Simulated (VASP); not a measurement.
# TiN in VASP: relaxation of the atoms with PBEsol

Aim: the relaxation of the atoms of TiN with PBEsol.

Everything below comes from runs of VASP 6.6.1. Logs are shortened: lines on timing, memory, paths and dates and some standing lists are left out, and cuts for length are marked.

## (1) The structure

The cell holds a slab with vacuum, 8 atoms: a = 2.975 Å, b = 2.975 Å, c = 26.802 Å, α = 90.00°, β = 90.00°, γ = 90.00°.

The cell was built by a generator and needn't be a form met in nature.

## (2) Relaxation of the atoms, PBEsol

INCAR reads:

```
ALGO     = Normal         # electronic algorithm
DIPOL    = 0.5 0.5 0.500
EDIFF    = 1E-6           # SCF threshold, eV
EDIFFG   = -0.02          # ionic threshold
ENCUT    = 520            # plane-wave cutoff, eV
GGA      = PS             # functional
IBRION   = 2              # ionic algorithm
IDIPOL   = 3            
ISIF     = 2              # what is computed and relaxed
ISMEAR   = 1              # smearing method
LASPH    = T              # aspherical terms in the spheres
LCHARG   = F              # write CHGCAR
LDIPOL   = T            
LREAL    = F              # projectors in reciprocal space
LWAVE    = F              # write WAVECAR
NELM     = 120            # most SCF steps
NSW      = 90             # ionic steps
PREC     = Accurate       # precision mode
SIGMA    = 0.1            # smearing width, eV
```

KPOINTS reads:

```
k-points
0
Gamma
  11 11 1
```

POSCAR reads:

```
TiN
1.0
    2.9754204700      0.0000000000      0.0000000000
    0.0000000000      2.9754204700      0.0000000000
    0.0000000000      0.0000000000     26.8022089000
Ti N
4 4
Direct
    0.0000000000      0.0000000000      0.3826516700
    0.5000000000      0.5000000000      0.4608838900
    0.0000000000      0.0000000000      0.5391161100
    0.5000000000      0.5000000000      0.6173483300
    0.5000000000      0.5000000000      0.3826516700
    0.0000000000      0.0000000000      0.4608838900
    0.5000000000      0.5000000000      0.5391161100
    0.0000000000      0.0000000000      0.6173483300
```

Potentials or basis: VASP PAW PBE potentials, release 64 (Ti_sv, N).

Launch:

```console
> cat potpaw_PBE.64/Ti_sv/POTCAR potpaw_PBE.64/N/POTCAR > POTCAR
> mpirun -np 1 vasp_std > vasp.out
```

OUTCAR:

```text
EDIFF = 1E-6
   EDIFFG = -0.02
   ENCUT = 520
   GGA = PS
   IBRION = 2
   ISIF = 2
   ISMEAR = 1
   LASPH = T
   LREAL = F
   NELM = 120
   NSW = 90
   PREC = Accurate

 ion  position               nearest neighbor table
   1  0.000  0.000  0.383-   6 2.10   5 2.10   5 2.10   5 2.10   5 2.10
   2  0.500  0.500  0.461-   5 2.10   7 2.10   6 2.10   6 2.10   6 2.10   6 2.10
   3  0.000  0.000  0.539-   8 2.10   6 2.10   7 2.10   7 2.10   7 2.10   7 2.10
   4  0.500  0.500  0.617-   7 2.10   8 2.10   8 2.10   8 2.10   8 2.10
   5  0.500  0.500  0.383-   2 2.10   1 2.10   1 2.10   1 2.10   1 2.10
   6  0.000  0.000  0.461-   1 2.10   3 2.10   2 2.10   2 2.10   2 2.10   2 2.10
   7  0.500  0.500  0.539-   4 2.10   2 2.10   3 2.10   3 2.10   3 2.10   3 2.10
   8  0.000  0.000  0.617-   3 2.10   4 2.10   4 2.10   4 2.10   4 2.10

  LATTYP: Found a simple tetragonal cell.
 ALAT       =     2.9754204700
 C/A-ratio  =     9.0078727260

  Lattice vectors:

 A1 = (   2.9754204700,   0.0000000000,   0.0000000000)
 A2 = (   0.0000000000,   2.9754204700,   0.0000000000)
 A3 = (   0.0000000000,   0.0000000000,  26.8022089000)

Analysis of symmetry for initial positions (statically):
=====================================================================
 Subroutine PRICEL returns:
 Original cell was already a primitive cell.

 Routine SETGRP: Setting up the symmetry group for a
 simple tetragonal supercell.

 Subroutine GETGRP returns: Found 16 space group operations
 (whereof  8 operations were pure point group operations)
 out of a pool of 16 trial point group operations.

The static configuration has the point symmetry C_4v.
 The point group associated with its full space group is D_4h.

Analysis of symmetry for dynamics (positions and initial velocities):
=====================================================================
 Subroutine PRICEL returns:
 Original cell was already a primitive cell.

 Routine SETGRP: Setting up the symmetry group for a
 simple tetragonal supercell.

 Subroutine GETGRP returns: Found 16 space group operations
 (whereof  8 operations were pure point group operations)
 out of a pool of 16 trial point group operations.

The dynamic configuration has the point symmetry C_4v.
 The point group associated with its full space group is D_4h.
[... 156 lines left out ...]
  free energy    TOTEN  =       -81.06220670 eV

  energy without entropy =      -81.06098811  energy(sigma->0) =      -81.06180050

------------------------ aborting loop because EDIFF is reached ----------------------------------------

  FORCE on cell =-STRESS in cart. coord.  units (eV):
  Direction    XX          YY          ZZ          XY          YZ          ZX
  --------------------------------------------------------------------------------------
  -------------------------------------------------------------------------------------
  Total       -5.4018850     -5.4018850     -2.1507558      0.0000000     -0.0000000      0.0000000
  in kB      -36.4744402    -36.4744402    -14.5222669      0.0000000     -0.0000000      0.0000000
  external PRESSURE =     -29.1570491 kB  Pullay stress =       0.0000000 kB
[... 107 lines left out ...]
  FREE ENERGIE OF THE ION-ELECTRON SYSTEM (eV)
  ---------------------------------------------------
  free  energy   TOTEN  =       -81.3843106518 eV

  energy  without entropy=      -81.3898026772  energy(sigma->0) =      -81.38614133

[... ionic steps 4 to 9 ...]

--------------------------------------- Ionic step       10  -------------------------------------------

 number of electron      67.9999978 magnetization

------------------------ aborting loop because EDIFF is reached ----------------------------------------
[... 37 lines left out ...]
--------------------------------------- Ionic step       11  -------------------------------------------

 number of electron      67.9999979 magnetization

 dipolmoment           0.000000      0.000000     -0.000000 electrons x Angstroem

------------------------ aborting loop because EDIFF is reached ----------------------------------------

  FORCE on cell =-STRESS in cart. coord.  units (eV):
  Direction    XX          YY          ZZ          XY          YZ          ZX
  --------------------------------------------------------------------------------------
  -------------------------------------------------------------------------------------
  Total       -4.0582402     -4.0582402     -0.1936133      0.0000000     -0.0000000      0.0000000
  in kB      -27.4019233    -27.4019233     -1.3073096      0.0000000     -0.0000000      0.0000000
  external PRESSURE =     -18.7037188 kB  Pullay stress =       0.0000000 kB
[... 29 lines left out ...]
--------------------------------------- Ionic step       12  -------------------------------------------

 number of electron      67.9999978 magnetization

 dipolmoment           0.000000      0.000000      0.000000 electrons x Angstroem

 Free energy of the ion-electron system (eV)
  ---------------------------------------------------
  ext. energy  EPLUGINS =         0.00000000
  ---------------------------------------------------
  free energy    TOTEN  =       -81.40354858 eV

  energy without entropy =      -81.40042279  energy(sigma->0) =      -81.40250665

 E-fermi :   1.6953     XC(G=0):  -4.8105

 val. band max:        1.6730082987   @ k =   0.0909   0.0909   0.0000
 cond. band min:       1.7068701116   @ k =   0.4545   0.3636   0.0000
 fundamental gap:      0.0338618129
 Fermi energy:         1.6953200550

 k-point     1 :       0.0000    0.0000    0.0000
  band No.  band energies     occupation
      1     -55.9215      2.00000
      2     -55.9183      2.00000
      3     -55.7064      2.00000
      4     -55.6141      2.00000
      5     -32.5451      2.00000
      6     -32.5181      2.00000
[... 892 lines left out ...]
     39       3.5333     -0.00000
     40       3.6863     -0.00000

------------------------ aborting loop because EDIFF is reached ----------------------------------------

 vacuum level on the upper side and lower side of the slab       (xc-potential included)        -0.128        -0.128

  FORCE on cell =-STRESS in cart. coord.  units (eV):
  Direction    XX          YY          ZZ          XY          YZ          ZX
  --------------------------------------------------------------------------------------
  -------------------------------------------------------------------------------------
  Total       -4.0252750     -4.0252750     -0.0771859      0.0000000      0.0000000      0.0000000
  in kB      -27.1793371    -27.1793371     -0.5211722      0.0000000      0.0000000      0.0000000
  external PRESSURE =     -18.2932821 kB  Pullay stress =       0.0000000 kB
[... 23 lines left out ...]
  FREE ENERGIE OF THE ION-ELECTRON SYSTEM (eV)
  ---------------------------------------------------
  free  energy   TOTEN  =       -81.4035485816 eV

  energy  without entropy=      -81.4004227895  energy(sigma->0) =      -81.40250665

 reached required accuracy - stopping structural energy minimisation

 vacuum level on the upper side and lower side of the slab         4.423         4.423
```

It took 19 min on 1 thread of Intel Xeon Platinum 8488C (Sapphire Rapids), shared host; peak memory 0.43 GiB.

Results:

| Item | Value |
| --- | --- |
| Free energy | -81.4035 eV |
| Energy gained by relaxing | 42.7 meV/atom |
| Ionic steps | 12 |
| Largest force after relaxing | 0.014 eV/Å |
| Band gap on the k mesh | none (metal or under the smearing width) |

Forces in eV/Å, atoms in the order of the input:
```
Ti   0.000  0.000 -0.014
Ti   0.000  0.000  0.002
Ti   0.000  0.000 -0.002
Ti   0.000  0.000  0.014
N    0.000  0.000  0.013
N    0.000  0.000 -0.001
N    0.000  0.000  0.001
N    0.000  0.000 -0.013
```

Step by step:
| step | energy change (eV) | largest force (eV/Å) | pressure (GPa) |
| --- | --- | --- | --- |
| 1 | 0.0000 | 1.8502 | -2.92 |
| 2 | -0.3221 | 0.4010 | -2.27 |
| 3 | -0.3221 | 0.4030 | -2.27 |
| 4 | -0.3361 | 0.1413 | -2.31 |
| 5 | -0.3371 | 0.0993 | -2.32 |
| 6 | -0.3389 | 0.0767 | -2.22 |
| 7 | -0.3407 | 0.0340 | -2.04 |
| 8 | -0.3400 | 0.1045 | -1.67 |
| 9 | -0.3411 | 0.0580 | -1.90 |
| 10 | -0.3412 | 0.0406 | -1.85 |
| 11 | -0.3413 | 0.0282 | -1.87 |
| 12 | -0.3413 | 0.0142 | -1.83 |

Final structure:
```
Ti N
1.0
     2.97542    0.00000    0.00000
     0.00000    2.97542    0.00000
     0.00000    0.00000   26.80221
Ti N
4 4
Cartesian
  0.0000 0.0000 10.3728
  1.4877 1.4877 12.3964
  2.9754 2.9754 14.4058
  1.4877 1.4877 16.4294
  1.4877 1.4877 10.2038
  0.0000 0.0000 12.3227
  1.4877 1.4877 14.4795
  0.0000 2.9754 16.5984
```

Caveat: the PAW data sets were made with another functional, which shifts forces and pressure a little.
